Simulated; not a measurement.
Slab of diamond C (100), 6 layers

The slab is cut from the diamond crystal, which needn't be the stable phase, as relaxed on PAW files (5.64 Å³/atom), with 16 Å of vacuum and a dipole correction:

```yaml
crystal:
  lattice:
    - [2.51745, 0.00000, 0.00000]
    - [0.00000, 2.51745, 0.00000]
    - [0.00000, 0.00000, 20.45030]
  atoms:
    - { symbol: C, position: [0.75000, 0.00000, 0.39119] }
    - { symbol: C, position: [0.25000, 0.00000, 0.43472] }
    - { symbol: C, position: [0.25000, 0.50000, 0.47824] }
    - { symbol: C, position: [0.75000, 0.50000, 0.52176] }
    - { symbol: C, position: [0.75000, 0.00000, 0.56528] }
    - { symbol: C, position: [0.25000, 0.00000, 0.60881] }
```

All numbers are r²SCAN results (scalar-relativistic) from the program, with a Γ-centred 10×10×1 k mesh, Fermi–Dirac smearing of 0.02 eV, no spin polarisation. Methods: LAPW: all electrons, basis error target 1 meV/atom; PAW: frozen-core files, cutoff 500 eV.

The bulk energy comes from a cell in the slab's orientation on a 10×10×7 mesh. The surface energy is (E(slab) − N·E(bulk))/2A at zero smearing, the mean of both faces; thin slabs carry quantum-size effects.

The PAW files were made under PBE. Real surfaces of this kind reconstruct, which a 1×1 cell forbids.

As cut, the LAPW slab lies 7.335 eV above 6 atoms of bulk. What surface energy is that?

Over two faces of 6.34 Å² it is 578.7 meV/Å², and times 16.02 J/m² per eV/Å² that gives γ = 9.272 J/m².

What do relaxation and the other method give, and what work function comes out?



```csv
method,γ as cut (J/m²),γ relaxed (J/m²),Φ as cut (eV),Φ relaxed (eV)
LAPW,9.272,8.925,7.81,7.42
PAW,9.265,8.921,7.81,7.42
```

How do the spacings between the planes relax?

From the bottom face up: d12 -12.7 % of 0.890 Å, d23 +5.8 % of 0.890 Å, d34 -3.6 % of 0.890 Å, d45 +5.8 % of 0.890 Å, d56 -12.7 % of 0.890 Å.

What changes if the vacuum is set to 11 Å?

LAPW then gives: no gap, work function 7.42 eV; PAW: no gap, work function 7.42 eV. The program warns that the vacuum is too thin.

A 1s core hole is made on one atom of each kind in every 1×1 cell (PAW hole dataset, neutral cell, valence without spin). What does it cost by layer?

layer 1 282.63 eV, layer 2 285.06 eV, layer 3 285.21 eV. Shifts between layers mean more than the absolute values, and a whole layer of holes screens otherwise than one hole.

Time and hardware: 9 timed runs behind this (inputs of 4 to 6 atoms) needed 2.4 s to 2.1 min of wall time each (median 41 s), on 2 threads of Intel Xeon Platinum 8488C (Sapphire Rapids). Launch command: `dft run input.yaml --threads 2 --pin off --max-ram 4096MiB --backend cpu --events-out ev --progress --plain --runs-dir out`. The hosts were shared with other jobs. The program was a development build.
